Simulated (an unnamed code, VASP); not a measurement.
Au in VASP and in the unnamed code

```
Au
1.0
     0.00000    2.83943    2.83943
     2.83943    0.00000    2.83943
     2.83943    2.83943    0.00000
Au
2
Cartesian
  0.7099 0.7099 0.7099
  4.9690 4.9690 4.9690
```

The cell was built by a generator and needn't be a form met in nature.

Alike in both runs: task relaxation of cell and atoms; functional PBEsol; k mesh 10 × 10 × 10; occupations fermi-dirac, width 0.1 eV; no spin polarisation.

```csv
,VASP,unnamed code
version,VASP 6.6.1,unnamed code
potentials or method,"VASP PAW PBE potentials, release 64 (Au)","plane waves (420 eV) with PAW, scalar-relativistic"
plane-wave cutoff (eV),600,420
valence electrons in the cell,22,38
```

VASP gave:

- relaxed volume (Å³/atom): 27.29
- relaxed cell length with the largest relative difference (Å): 4.258
- energy change over the relaxation (meV/atom): -229

Question: Which values does the unnamed code return?

Answer: Relaxed volume (Å³/atom): 27.33; relaxed cell length with the largest relative difference (Å): 4.260; energy change over the relaxation (meV/atom): -232.

The two sets of potentials don't hold the same shells in valence. The unnamed code warned: «pseudo_functional_mismatch».

Caveats: the volume moved by over 15 %; the PAW data sets were made with another functional, which shifts forces and pressure a little (VASP). Spin-orbit coupling is left out, which matters for the levels of Au.

Cost of the runs:

|  | VASP | unnamed code |
| --- | --- | --- |
| wall time | not given | 3.6 s |
| run on | 1 core | 2 threads |
| processor | Intel Xeon 6975P-C (Granite Rapids) | Intel Xeon Platinum 8488C (Sapphire Rapids) |
| launch command | `mpirun -np 1 vasp_std > vasp.out` | `dft run input.yaml --threads 2 --pin off --max-ram 5120MiB --backend cpu --events-out ev --progress --plain --runs-dir out` |

Each time is that of a single run on a host shared with other jobs, which can slow it. The unnamed code's time covers its whole relaxation, of 5 steps. The unnamed code was a development build.
